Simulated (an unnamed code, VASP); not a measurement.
# Si31C31N (N_C-V_Si): VASP beside the unnamed code, part 2 of 2

Wanted: the spread between two codes on one cell, functional and k mesh. The cell is taken from a series of runs on this material, whose earlier steps may have relaxed, scaled, displaced or heated it; both programs get it as it stands.

VASP 6.6.1 and the unnamed code.

So far: The starting structure; the unnamed code: single point, HSE06.

**3. VASP: single point, HSE06**

Level of this step: HSE06, spin-polarised from a ferromagnetic start; plane waves and PAW (Si, C, N) (VASP).

The same cell, functional, mesh and smearing now go to VASP, with its own data sets.

Lines of VASP's logs that name or quote its potential files are left out.

The run reads the wave functions of an earlier VASP run, which isn't shown here.

File INCAR:

```
SYSTEM = Si31C31N
PREC = Accurate
ENCUT = 520
EDIFF = 1E-06
NELM = 100
ISMEAR = -1
SIGMA = 0.01
LREAL = Auto
ALGO = Normal
LHFCALC = .TRUE.
AEXX = 0.25
GGA = PE
HFSCREEN = 0.208
LASPH = .TRUE.
NELECT = 254
NBANDS = 171
ISPIN = 2
MAGMOM = 0 -0 -0 -0 0 -0 -0 0 0 -0 0 -0 0 -0 -0 -0 0 0 -0 -0 0 -0 -0 -0 0 -0 -0 -0 -0 -0 -0 0 0 0 0 0 0 0 0 0 0 0 0.03 0.03 0.31 0.02 0 0 0 0 0.03 0.31 0.03 0.02 0.31 0.03 0.03 0.02 0 0 0 0 -0
PRECFOCK = Fast
LORBIT = 11
LWAVE = .FALSE.
LCHARG = .FALSE.
ISIF = 2
NUPDOWN = 2
```

File POSCAR:

```
Si31C31N
1.0
    8.7594544956      0.0000000000      0.0000000000
    0.0000000000      0.0000000000     -8.7594544956
    0.0000000000      8.7594544956      0.0000000000
Si C N
31 31 1
Direct
    0.0005102925      0.0000137374      0.9991684908
    0.0001486869      0.2500479699      0.2492023343
    0.2502527372      0.9996217211      0.2492465575
    0.2502587156      0.2500751350      0.9987707074
    0.0009451516      0.0005171866      0.4991896368
    0.0009951955      0.2508428777      0.7483660654
    0.2510002754      0.0004738159      0.7483849390
    0.2517680129      0.2515195954      0.4931387424
    0.0009387260      0.5000407662      0.9996604229
    0.0009789805      0.7492277353      0.2499989864
    0.2517451973      0.4939645425      0.2506713640
    0.2510010705      0.7492216567      0.9996394066
    0.0006688420      0.5001938240      0.4993583729
    0.0015966031      0.7503280080      0.7494764082
    0.2534981673      0.5006680930      0.7473308181
    0.2534761945      0.7481926032      0.4998500594
    0.5005368285      0.0005213109      0.9996591932
    0.4945097273      0.2514925050      0.2506631845
    0.7493961436      0.0004645050      0.2499686171
    0.7494095941      0.2508261520      0.9996062604
    0.5007222715      0.0001565182      0.4993512145
    0.5011290626      0.2533042435      0.7472333893
    0.7504782712      0.0011125659      0.7494535513
    0.7483650604      0.2533079317      0.4997641454
    0.5007353709      0.5001871905      0.9993294944
    0.5011436574      0.7480881283      0.2524578660
    0.7483801138      0.5006169343      0.2524392659
    0.7504753697      0.7502993821      0.0002672864
    0.5006363220      0.7496854245      0.7488473048
    0.7498720986      0.5001750715      0.7487591910
    0.7498751959      0.7495947580      0.4993404304
    0.1245751778      0.1242349206      0.3739067173
    0.1245666446      0.3747407874      0.1233656733
    0.3750664315      0.1242425823      0.1234041089
    0.1255070204      0.1251745871      0.8737144320
    0.1281803380      0.3752013347      0.6215586172
    0.3755358314      0.1277774615      0.6215871266
    0.3753292168      0.3749364803      0.8745102267
    0.1281716687      0.6224166870      0.3743626786
    0.1255081369      0.8745675510      0.1243311114
    0.3755433161      0.6224121820      0.1269516642
    0.3753200194      0.8753326831      0.3741008533
    0.1254039529      0.6247052673      0.8751725719
    0.1253997321      0.8760276552      0.6238750358
    0.3654741452      0.6376012922      0.6367606885
    0.3762850049      0.8766257684      0.8758004025
    0.6227903915      0.1277777285      0.3743490097
    0.6227946181      0.3751771799      0.1269427628
    0.8748982898      0.1251672930      0.1243109982
    0.8757453392      0.3749213895      0.3740699158
    0.6250325444      0.1251115373      0.8751280693
    0.6377841174      0.3652737579      0.6365248039
    0.8763132902      0.1251228109      0.6238658729
    0.8769409574      0.3759447090      0.8757481703
    0.6378124874      0.6373778298      0.3644032713
    0.6250309811      0.8759879136      0.1242448241
    0.8763255264      0.6247194639      0.1242708868
    0.8769403071      0.8766013666      0.3750965689
    0.6262367381      0.6258518795      0.8751859082
    0.6262374652      0.8760132652      0.6250087932
    0.8764115033      0.6258922585      0.6250529712
    0.8757272311      0.8754213553      0.8745726276
    0.3560870464      0.3556224140      0.3547740036
```

File KPOINTS:

```
Automatic mesh
0
Gamma
1 1 1
0 0 0
```

PAW data sets: Si, C and N (PBE family, release 64).

On the command line:

```bash
$ export OMP_NUM_THREADS=3
$ mpirun -np 1 vasp_gam
```

Numbers of over 12 decimals in the logs are rounded to 6 here.

The program printed:

```text
[banner, memory and clock lines left out]
running    1 mpi-ranks, on    1 nodes
[...]
Offloading initialized ...    1 GPUs detected
[...]
LDA part: xc-table for (Slater+PW92), standard interpolation
 found WAVECAR, reading the header
 POSCAR, INCAR and KPOINTS ok, starting setup
[...]
reading WAVECAR
 the WAVECAR file was read successfully
 initial charge from wavefunction
 entering main loop
       N       E                     dE             d eps       ncg     rms          rms(c)
DAV:   1    -0.534994510466E+03   -0.53499E+03   -0.97008E+00   696   0.747E+00    0.147E+01
DAV:   2    -0.535069074409E+03   -0.74564E-01   -0.32851E-01   752   0.127E+00    0.107E+01
DAV:   3    -0.535053652346E+03    0.15422E-01   -0.16089E-02   762   0.303E-01    0.625E+00
DAV:   4    -0.535047837143E+03    0.58152E-02   -0.57453E-03   778   0.159E-01    0.359E+00
[...]
DAV:   9    -0.535045120687E+03    0.18459E-04   -0.13108E-05   781   0.939E-03    0.215E-01
DAV:  10    -0.535045116745E+03    0.39412E-05   -0.45981E-06   693   0.503E-03    0.122E-01
DAV:  11    -0.535045116328E+03    0.41701E-06   -0.79123E-07   389   0.256E-03
   1 F= -.53504512E+03 E0= -.53504512E+03  d E =-.100546E-11  mag=     2.0000
```

OUTCAR, selected parts (step 3):

```text
  FREE ENERGIE OF THE ION-ELECTRON SYSTEM (eV)
  ---------------------------------------------------
  free  energy   TOTEN  =      -535.0451163284 eV

  energy  without entropy=     -535.0451163283  energy(sigma->0) =     -535.04511633

 magnetization (x)
# of ion       s       p       d       tot
------------------------------------------
    1       -0.000  -0.000   0.000  -0.000
    2       -0.000  -0.000   0.000  -0.000
    3       -0.000  -0.000   0.000  -0.000
    4       -0.000  -0.000   0.000  -0.000
    5       -0.001   0.007   0.000   0.006
    6       -0.000  -0.001   0.000  -0.001
    7       -0.000  -0.001   0.000  -0.001
    8       -0.000   0.000   0.000   0.000
    9       -0.001   0.007   0.000   0.006
   10       -0.000  -0.001   0.000  -0.001
   11       -0.000   0.000   0.000   0.000
   12       -0.000  -0.001   0.000  -0.001
   13       -0.000   0.000   0.000  -0.000
[...]
--------------------------------------------------
tot          0.057   0.989   0.000   1.046
```

The run ends at a pressure of -2.36 GPa, with forces up to 0.25 eV/Å.

**4. Comparison**

Known differences besides the potentials themselves: exact exchange at q = 0 is treated differently, which shows on coarse meshes; VASP keeps PBE cores, the unnamed code makes them for the functional; the cutoff is 420 eV in the unnamed code and 520 eV in VASP (PREC = Accurate, projectors in real space); VASP takes a coarser grid for exact exchange (PRECFOCK = Fast); site moments are counted in spheres of each program's own size. Total energies have different zeros and are not compared.

The two programs side by side:

```
                             quantity  unnamed  VASP  difference
total moment, fixed by the input (μB)    2.00  2.00        0.00
                   moment on C45 (μB)    0.31  0.30       +0.02
                   moment on C52 (μB)    0.31  0.30       +0.02
                   moment on C55 (μB)    0.31  0.30       +0.02
```

Forces on 10 of the 63 atoms, those with the largest forces and the largest differences (eV/Å; atoms numbered as in POSCAR):

```
atom         unnamed x, y, z            VASP x, y, z
Si22    -0.154, 0.100, 0.165    -0.149, 0.095, 0.160
Si24    0.140, -0.106, 0.161    0.135, -0.102, 0.155
Si26  -0.158, -0.166, -0.098  -0.152, -0.162, -0.094
Si27    0.140, -0.160, 0.108    0.137, -0.155, 0.104
Si29    0.163, 0.089, -0.088    0.158, 0.085, -0.084
Si30    0.132, 0.086, -0.200    0.128, 0.083, -0.193
Si31    0.133, 0.197, -0.087    0.130, 0.191, -0.084
 C45   -0.039, 0.013, -0.014   -0.042, 0.022, -0.024
 C52     0.012, 0.019, 0.030     0.025, 0.025, 0.037
 C55   0.011, -0.028, -0.020   0.023, -0.035, -0.029
```

The forces differ by 4.1 meV/Å r.m.s., which is 6.7 % of the r.m.s. force of 0.061 eV/Å (both taken over all components). The cell carries a charge of -1 e against a uniform background, so its pressure also hangs on how the neutralising background is counted, and in a defect's cell a gap may be the spacing between its levels.

**5. Summary of results**

- r.m.s. force difference (single point, HSE06): 4.1 meV/Å

In words: The r.m.s. force difference is 4.1 meV/Å (single point, HSE06), within the 12 meV/Å picked in this series as the mark of a large difference. Such differences can come from data sets, numerical settings and the points named under the comparisons, not from the functional's error against experiment.

[Lines on the potential files, build, host, timing and source positions are cut from VASP's logs without a mark.]

[Logs are printed without paths, hosts, clocks, repeated set-up lines and the standing remarks that a program may print on its own settings, such as how far it seeks lower states.]

[Hosts, paths, dates, database ids (printed as entryN), source tags and the programs' standing remarks are cut or masked in the printed files.]

[VASP runs that did not converge can be left out without a line of their own.]
